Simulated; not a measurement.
# Two states of CrBrO

```yaml
crystal:
  lattice:
    - [3.88177, -0.00092, -0.02951]
    - [-0.00077, 3.21629, -0.02157]
    - [-0.06386, -0.05578, 8.55733]
  atoms:
    - { symbol: Cr, position: [0.25885, 0.25922, 0.09986] }
    - { symbol: Cr, position: [0.75348, 0.75574, 0.89921] }
    - { symbol: O, position: [0.25681, 0.75171, 0.96276] }
    - { symbol: O, position: [0.76994, 0.26778, 0.03093] }
    - { symbol: Br, position: [0.23932, 0.75726, 0.32406] }
    - { symbol: Br, position: [0.76303, 0.25903, 0.68239] }
```

The numbers come from plane-wave PAW DFT: r2SCAN, with U_eff = 6.25 eV on Cr d, U_eff = 5.73 eV on O p (all-electron-ortho-atomic projectors), 500 eV, 5×6×2 Γ-centred k points, fermi-dirac occupations (width 0.1 eV). Nothing was relaxed.

State A: Cr1 up, Cr2 down (collinear spin). State B: Cr1 up, Cr2 up (collinear spin).

Compare the two self-consistent states.

State B is lower by 4.2 meV an atom at zero smearing.

```json
{"state": "A", "free energy (meV/atom)": "4.2", "largest moment in a small sphere (μB)": "2.59", "net moment (μB/cell)": "0.00", "gap on mesh (eV)": "2.18", "pressure (GPa)": "6.4", "largest force (eV/Å)": "2.16"}
{"state": "B", "free energy (meV/atom)": "0.0", "largest moment in a small sphere (μB)": "2.60", "net moment (μB/cell)": "6.00", "gap on mesh (eV)": "2.04", "pressure (GPa)": "6.4", "largest force (eV/Å)": "2.15"}
```

Origin: a strained cell with displaced atoms, so it need not be a known compound. Caveats: an odd or shifted mesh can miss the band edges, so this level's true gap may be smaller; atoms or cell far from equilibrium.

Run times: of two timed runs behind this (inputs of 6 atoms), the shorter took 2.8 min of wall time and the longer 3 min, on one thread (processor not recorded). The program was a development build.
